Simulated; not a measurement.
**Structures of Sr$_{3}$Ti: which is lowest?**

Plane-wave DFT with scalar-relativistic PAW potentials, cutoff 420 eV, Γ-centred meshes chosen by cell and gap, Gaussian smearing with energies taken to zero width. Every cell was relaxed (cell and atoms) in a run of its own, within the symmetry of its start. Functional: PBE.

Relaxed structures (starts from databases or built by putting these elements on another compound's sites):
A. Pm-3n, 8 atoms in the computed cell, a = 6.965 Å; sites (symmetry × multiplicity) Sr -4m.2 × 6, Ti m-3. × 2; start: built
B. P6_3/mmc, 8 atoms in the computed cell, a = 7.847 Å, c = 6.103 Å; sites (symmetry × multiplicity) Sr mm2 × 6, Ti -6m2 × 2; start: built

Question: Rank them by energy. Could pressure change the order?

Answer:
| structure | group | E − E(lowest) (meV/atom) | V (Å³/atom) | gap on mesh (eV) |
| --- | --- | --- | --- | --- |
| B | P6_3/mmc | 0.0 | 40.68 | 0.00 |
| A | Pm-3n | 87 | 42.24 | 0.00 |

B is lowest, 87 meV/atom under A. The lowest is also the densest of these, so pressure wouldn't bring one of the others in at first order. Other structures may lie lower than all of these, and vibrations aren't counted.

Cost: of two timed runs behind this (PBE cell relaxation; inputs of 8 atoms), the shorter needed 73 s of wall time and the longer 1.8 min, on one thread of Intel Xeon Platinum 8488C (Sapphire Rapids). The hosts were shared with other jobs. The program was a development build.
